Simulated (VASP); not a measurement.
# Pd (an interface model) in VASP: further runs

The runs below take Pd (an interface model) through relaxation of cell and atoms, single point, with PBEsol.

All numbers are computed with VASP 6.6.1; they aren't measurements. Logs are shortened: lines on timing, memory, paths and dates and some standing lists are left out, and cuts for length are marked.

**1. The crystal as given**

The cell holds a interface, 11 atoms: a = 2.738 Å, b = 2.738 Å, c = 24.593 Å, α = 90.00°, β = 90.00°, γ = 120.00°.

The cell was built by a generator and needn't be a form met in nature.

**2. Relaxation of cell and atoms, PBEsol**

Contents of INCAR:

```
SYSTEM = Pd
PREC = Accurate
ENCUT = 520
EDIFF = 1E-6
ISMEAR = 1
SIGMA = 0.1
LREAL = .FALSE.
LASPH = .TRUE.
NELM = 120
ALGO = Normal
ISIF = 3
LWAVE = .FALSE.
LCHARG = .FALSE.
GGA = PS
IBRION = 2
NSW = 90
EDIFFG = -0.01
LATTICE_CONSTRAINTS = .FALSE. .FALSE. .TRUE.
KPAR = 4
```

Contents of KPOINTS:

```
regular mesh
0
G
  19 19 4
  0 0 0
```

Contents of POSCAR:

```
Pd
1.0
    2.7381720000      0.0000000000      0.0000000000
   -1.3690860500      2.3713265700      0.0000000000
    0.0000000000      0.0000000000     24.5927894800
Pd
11
Direct
    0.0000000000      0.0000000000      0.0000000000
    0.3333330000      0.6666670000      0.0909090900
    0.6666670000      0.3333330000      0.1818181700
    0.0000000000      0.0000000000      0.2727272600
    0.3333330000      0.6666670000      0.3636363500
    0.6666670000      0.3333330000      0.4545454400
    0.0000000000      0.0000000000      0.5454545200
    0.3333330000      0.6666670000      0.6363636100
    0.6666670000      0.3333330000      0.7272727000
    0.0000000000      0.0000000000      0.8181817800
    0.3333330000      0.6666670000      0.9090908700
```

Potentials or basis: VASP PAW PBE potentials, release 64 (Pd).

Launch:

```console
> cat potpaw_PBE.64/Pd/POTCAR > POTCAR
> mpirun -np 4 vasp_std > vasp.out
```

OUTCAR:

```text
SYSTEM = Pd
   PREC = Accurate
   ENCUT = 520
   EDIFF = 1E-6
   ISMEAR = 1
   LREAL = .FALSE.
   LASPH = .TRUE.
   NELM = 120
   ISIF = 3
   GGA = PS
   IBRION = 2
   NSW = 90
   EDIFFG = -0.01

 ion  position               nearest neighbor table
   1  0.000  0.000  0.000-   2 2.74  11 2.74   2 2.74   2 2.74  11 2.74  11 2.74
   2  0.333  0.667  0.091-   3 2.74   3 2.74   1 2.74   1 2.74   1 2.74   3 2.74
   3  0.667  0.333  0.182-   2 2.74   2 2.74   4 2.74   4 2.74   4 2.74   2 2.74
   4  0.000  0.000  0.273-   5 2.74   3 2.74   5 2.74   3 2.74   5 2.74   3 2.74
   5  0.333  0.667  0.364-   6 2.74   4 2.74   6 2.74   4 2.74   4 2.74   6 2.74
   6  0.667  0.333  0.455-   7 2.74   5 2.74   5 2.74   7 2.74   7 2.74   5 2.74
   7  0.000  0.000  0.545-   6 2.74   8 2.74   6 2.74   6 2.74   8 2.74   8 2.74
   8  0.333  0.667  0.636-   9 2.74   7 2.74   9 2.74   7 2.74   7 2.74   9 2.74
   9  0.667  0.333  0.727-  10 2.74   8 2.74   8 2.74  10 2.74  10 2.74   8 2.74
  10  0.000  0.000  0.818-   9 2.74  11 2.74   9 2.74   9 2.74  11 2.74  11 2.74
  11  0.333  0.667  0.909-  10 2.74   1 2.74  10 2.74  10 2.74   1 2.74   1 2.74

  LATTYP: Found a hexagonal cell.
 ALAT       =     2.7381720000
 C/A-ratio  =     8.9814626254

  Lattice vectors:

 A1 = (   2.7381720000,   0.0000000000,   0.0000000000)
 A2 = (  -1.3690860500,   2.3713265700,   0.0000000000)
 A3 = (   0.0000000000,   0.0000000000,  24.5927894800)

Analysis of symmetry for initial positions (statically):
=====================================================================
 Subroutine PRICEL returns:
 Original cell was already a primitive cell.

 Routine SETGRP: Setting up the symmetry group for a
 hexagonal supercell.

 Subroutine GETGRP returns: Found 12 space group operations
 (whereof  6 operations were pure point group operations)
 out of a pool of 24 trial point group operations.

The static configuration has the point symmetry C_3v.
 The point group associated with its full space group is D_3d.

Analysis of symmetry for dynamics (positions and initial velocities):
=====================================================================
 Subroutine PRICEL returns:
 Original cell was already a primitive cell.

 Routine SETGRP: Setting up the symmetry group for a
 hexagonal supercell.

 Subroutine GETGRP returns: Found 12 space group operations
 (whereof  6 operations were pure point group operations)
 out of a pool of 24 trial point group operations.

The dynamic configuration has the point symmetry C_3v.
 The point group associated with its full space group is D_3d.

 Subroutine INISYM returns: Found 12 space group operations
 (whereof  6 operations are pure point group operations),
 and found     1 'primitive' translations

----------------------------------------------------------------------------------------
[... 141 lines left out ...]
   LRPA    =     F    only Hartree local field effects (RPA)
 conjugate gradient relaxation of ions
 non-spin polarized calculation
 Methfessel and Paxton  Order N= 1 SIGMA  =   0.10
  energy-cutoff  :      520.00
  volume of cell :      159.68
 maximum number of plane-waves:      4335
   NGX = 11   NGY = 11   NGZ = 91

--------------------------------------- Ionic step        1  -------------------------------------------

 number of electron     109.9999997 magnetization

 Free energy of the ion-electron system (eV)
  ---------------------------------------------------
  ext. energy  EPLUGINS =         0.00000000
  ---------------------------------------------------
  free energy    TOTEN  =       -65.47953840 eV

  energy without entropy =      -65.47513348  energy(sigma->0) =      -65.47807010

------------------------ aborting loop because EDIFF is reached ----------------------------------------

  FORCE on cell =-STRESS in cart. coord.  units (eV):
  Direction    XX          YY          ZZ          XY          YZ          ZX
  --------------------------------------------------------------------------------------
  -------------------------------------------------------------------------------------
  Total        0.0163146      0.0163146      0.6596791     -0.0000000      0.0000000     -0.0000000
  in kB        0.1636914      0.1636914      6.6188633     -0.0000000      0.0000000     -0.0000000
  external PRESSURE =       2.3154154 kB  Pullay stress =       0.0000000 kB
[... 116 lines left out ...]
  FREE ENERGIE OF THE ION-ELECTRON SYSTEM (eV)
  ---------------------------------------------------
  free  energy   TOTEN  =       -65.4810629684 eV

  energy  without entropy=      -65.4765405012  energy(sigma->0) =      -65.47955548

[... ionic steps 4 to 8 ...]

--------------------------------------- Ionic step        9  -------------------------------------------

 number of electron     109.9999999 magnetization

------------------------ aborting loop because EDIFF is reached ----------------------------------------
[... 85 lines left out ...]
--------------------------------------- Ionic step       11  -------------------------------------------

 number of electron     110.0000000 magnetization

 Free energy of the ion-electron system (eV)
  ---------------------------------------------------
  ext. energy  EPLUGINS =         0.00000000
  ---------------------------------------------------
  free energy    TOTEN  =       -65.48221178 eV

  energy without entropy =      -65.47776673  energy(sigma->0) =      -65.48073010

 E-fermi :   9.8613     XC(G=0): -13.4645

 val. band max:        9.8602124119   @ k =   0.3158   0.2105   0.5000
 cond. band min:       9.8629742945   @ k =   0.2632   0.1053   0.0000
 fundamental gap:      0.0027618827
 Fermi energy:         9.8613454559

 k-point     1 :       0.0000    0.0000    0.0000
  band No.  band energies     occupation
      1       2.5053      2.00000
      2       2.7946      2.00000
      3       2.8158      2.00000
      4       3.5929      2.00000
      5       3.5931      2.00000
      6       4.3489      2.00000
[... 1645 lines left out ...]
     65      16.3002      0.00000
     66      16.9402      0.00000

 [... further k-points ...]

------------------------ aborting loop because EDIFF is reached ----------------------------------------

  FORCE on cell =-STRESS in cart. coord.  units (eV):
  Direction    XX          YY          ZZ          XY          YZ          ZX
  --------------------------------------------------------------------------------------
  -------------------------------------------------------------------------------------
  Total       -0.3287060     -0.3287060     -0.0256625      0.0000000      0.0000000      0.0000000
  in kB       -3.2905340     -3.2905342     -0.2568961      0.0000001      0.0000000      0.0000000
  external PRESSURE =      -2.2793214 kB  Pullay stress =       0.0000000 kB
[... 26 lines left out ...]
  FREE ENERGIE OF THE ION-ELECTRON SYSTEM (eV)
  ---------------------------------------------------
  free  energy   TOTEN  =       -65.4822117791 eV

  energy  without entropy=      -65.4777667283  energy(sigma->0) =      -65.48073010

 reached required accuracy - stopping structural energy minimisation
```

It took 28 min on 4 MPI ranks of Intel Xeon 6975P-C (Granite Rapids), shared host; peak memory 1 GiB.

Results:

* Free energy: -65.4822 eV
* Relaxed volume: 14.55 Å³/atom
* Relaxed cell: a = 2.738 Å, b = 2.738 Å, c = 24.649 Å, α = 90.00°, β = 90.00°, γ = 120.00°
* Space group after relaxing (to 0.05 Å): P-3m1 (No. 164)
* Energy gained by relaxing: 0.2 meV/atom
* Ionic steps: 11
* Pressure after relaxing: -0.2 GPa
* Largest force after relaxing: 0.003 eV/Å
* Band gap on the k mesh: none (metal or under the smearing width)

Forces on the atoms (eV/Å):
```
Pd   0.000  0.000 -0.003
Pd   0.000  0.000  0.003
Pd   0.000  0.000 -0.001
Pd   0.000  0.000 -0.003
Pd   0.000  0.000  0.003
Pd   0.000  0.000  0.000
Pd   0.000  0.000 -0.003
Pd   0.000  0.000  0.003
Pd   0.000  0.000  0.001
Pd   0.000  0.000 -0.003
Pd   0.000  0.000  0.003
```

Stress tensor (GPa, compression positive):
```
-0.33  0.00  0.00
 0.00 -0.33  0.00
 0.00  0.00 -0.03
```

The path:
```tsv
step	energy change (eV)	largest force (eV/Å)	pressure (GPa)	volume (Å³)
1	0.0000	0.0861	0.23	159.68
2	-0.0015	0.0545	-0.35	160.15
3	-0.0015	0.0529	-0.38	160.17
4	-0.0020	0.0317	-0.30	160.10
5	-0.0022	0.0371	-0.19	160.02
6	-0.0024	0.0198	-0.20	160.03
7	-0.0025	0.0262	-0.22	160.04
8	-0.0026	0.0170	-0.21	160.03
9	-0.0026	0.0255	-0.19	160.02
10	-0.0027	0.0138	-0.21	160.03
11	-0.0027	0.0035	-0.23	160.05
```

Final structure:
```
Pd
1.0
     2.73817    0.00000    0.00000
    -1.36909    2.37133    0.00000
     0.00000    0.00000   24.64903
Pd
11
Direct
  0.00000 0.00000 0.00044
  0.33333 0.66667 0.09167
  0.66667 0.33333 0.18229
  0.00000 0.00000 0.27299
  0.33333 0.66667 0.36374
  0.66667 0.33333 0.45455
  0.00000 0.00000 0.54535
  0.33333 0.66667 0.63611
  0.66667 0.33333 0.72680
  0.00000 0.00000 0.81742
  0.33333 0.66667 0.90865
```

Levels at points of the mesh, in eV from the Fermi level:
| k point | band 53 | band 54 | band 55 | band 56 | band 57 | band 58 |
| --- | --- | --- | --- | --- | --- | --- |
| (0.00, 0.00, 0.00) | -0.91 | -0.91 | -0.91 | -0.91 | -0.48 | -0.48 |
| (0.00, 0.00, 0.50) | -1.10 | -0.69 | -0.69 | -0.64 | -0.64 | -0.30 |

Caveat: the PAW data sets were made with another functional, which shifts forces and pressure a little.

**3. Single point, PBEsol**

This run uses another cell than the first one, of 14.55 Å³/atom, 1.002 times its volume.

Contents of INCAR:

```
SYSTEM = Pd
PREC = Accurate
ENCUT = 520
EDIFF = 1E-6
ISMEAR = 1
SIGMA = 0.1
LREAL = .FALSE.
LASPH = .TRUE.
NELM = 80
ALGO = Normal
ISIF = 2
LWAVE = .FALSE.
LCHARG = .TRUE.
GGA = PS
LVHAR = .TRUE.
NBANDS = 66
KPAR = 4
```

KPOINTS is that of step 2.

Contents of POSCAR:

```
Pd                                      
1.0
    2.7381720000      0.0000000000      0.0000000000
   -1.3690860500      2.3713265700      0.0000000000
    0.0000000000      0.0000000000     24.6490262505
  Pd            
    11
Direct
     0.0000000000000000    1.0000000000000000    0.0004374815497980
     0.3333330000000032    0.6666669999999968    0.0916665811798510
     0.6666669999999968    0.3333330000000032    0.1822906063268311
     0.0000000000000000    0.0000000000000000    0.2729855555249831
     0.3333330000000032    0.6666669999999968    0.3637419479697416
     0.6666669999999968    0.3333330000000032    0.4545454399999969
     0.0000000000000000    0.0000000000000000    0.5453489220302583
     0.3333330000000032    0.6666669999999968    0.6361053144750169
     0.6666669999999968    0.3333330000000032    0.7268002636731689
     0.0000000000000000    0.0000000000000000    0.8174242888201489
     0.3333330000000032    0.6666669999999968    0.9086533884502019
```

Potentials or basis: VASP PAW PBE potentials, release 64 (Pd).

Launch:

```console
> cat potpaw_PBE.64/Pd/POTCAR > POTCAR
> mpirun -np 4 vasp_std > vasp.out
```

Wall time 6.3 min (4 MPI ranks of Intel Xeon 6975P-C (Granite Rapids), shared host); peak memory 1 GiB.

The run converged. Its results:

| Item | Value |
| --- | --- |
| Free energy | -65.4825 eV |
| Pressure | -0.2 GPa |
| Largest force | 0.004 eV/Å |
| Band gap on the k mesh | none (metal or under the smearing width) |

Forces in eV/Å, atoms in the order of the input:
```
Pd   0.000  0.000 -0.004
Pd   0.000  0.000  0.003
Pd   0.000  0.000 -0.001
Pd   0.000  0.000 -0.003
Pd   0.000  0.000  0.003
Pd   0.000  0.000  0.000
Pd   0.000  0.000 -0.003
Pd   0.000  0.000  0.003
Pd   0.000  0.000  0.001
Pd   0.000  0.000 -0.003
Pd   0.000  0.000  0.004
```

Stress tensor (GPa, compression positive):
```
-0.34  0.00  0.00
 0.00 -0.34  0.00
 0.00  0.00 -0.04
```

Levels at points of the mesh, in eV from the Fermi level:
| k point | band 52 | band 53 | band 54 | band 55 | band 56 | band 57 | band 58 | band 59 |
| --- | --- | --- | --- | --- | --- | --- | --- | --- |
| (0.00, 0.00, 0.00) | -1.23 | -0.91 | -0.91 | -0.91 | -0.91 | -0.48 | -0.48 | -0.40 |
| (0.00, 0.00, 0.50) | -1.10 | -1.10 | -0.69 | -0.69 | -0.64 | -0.64 | -0.30 | -0.29 |

Caveat: the PAW data sets were made with another functional, which shifts forces and pressure a little.
